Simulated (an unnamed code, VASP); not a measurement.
# Two plane-wave programs on TiTe

Contents of INCAR:

```
SYSTEM = TiTe
PREC = Accurate
ENCUT = 520
EDIFF = 1E-8
ISMEAR = -1
SIGMA = 0.03
LREAL = .False.
LASPH = .True.
NELM = 100
ALGO = Fast
ISIF = 2
LWAVE = .False.
LCHARG = .False.
GGA = PE
LEFG = .True.
NBANDS = 16
```

The input KPOINTS:

```
regular mesh
0
Gamma
  10 10 10
  0 0 0
```

Contents of POSCAR:

```
TiTe
1.0
   -0.0468767952      3.1251196778      3.1251196778
    3.1251196778     -0.0468767952      3.1251196778
    3.0782428826      3.0782428826      0.0000000000
Ti Te
1 1
Direct
    0.0000000000      0.0000000000      0.0000000000
    0.2500000000      0.2500000000      0.2500000000
```

Input for the unnamed code:

```yaml
crystal:
  lattice:
    - [-0.0468767952, 3.1251196778, 3.1251196778]
    - [3.1251196778, -0.0468767952, 3.1251196778]
    - [3.0782428826, 3.0782428826, 0.0]
  atoms:
    - { symbol: Ti, position: [0.0, 0.0, 0.0] }
    - { symbol: Te, position: [0.25, 0.25, 0.25] }
kpoints:
  mp_grid: { grid: [10, 10, 10] }
scf:
  occupations: { method: fermi_dirac, width: 0.03 }
hamiltonian:
  xc: pbe
  pseudopotentials: { kind: paw }
output:
  forces: true
  stress: true
  eigenvalues: true
  efg: { contact_densities: true }
```

Change from the starting cell: xy shear strain of -3 %, PAW files.

Alike in both runs: task electric field gradients; functional PBE; k mesh 10 × 10 × 10; occupations fermi-dirac, width 0.03 eV; no spin polarisation.

|  | VASP | unnamed code |
| --- | --- | --- |
| version | VASP 6.6.1 | unnamed code |
| potentials or method | VASP PAW PBE potentials, release 64 (Ti_sv, Te) | PAW with the unnamed code's default frozen-core files, scalar-relativistic |
| plane-wave cutoff (eV) | 520 | 420 |
| valence electrons in the cell | 18 | 28 |

The unnamed code gave:

```
pressure (GPa)                                                 : 0.0
largest component of the traceless stress (GPa)                : 1.18
rms of the force components (eV/Å)                             : 0.192
Vzz of the field gradient on the site that differs most (V/Å²) : 4.9
```

**Question.** Which values does VASP return?

**Answer.** Pressure (GPa): 0.1; largest component of the traceless stress (GPa): 1.18; rms of the force components (eV/Å): 0.193; Vzz of the field gradient on the site that differs most (V/Å²): 4.6.

Atom by atom the forces differ by 0.000 eV/Å (rms over components). The functional is the same, so the differences come from potentials, cutoffs and numerics. The two sets of potentials don't hold the same shells in valence. The unnamed code warned: «gradients_without_spin_orbit».

The runs have no spin-orbit coupling, so splittings on Te are missing.
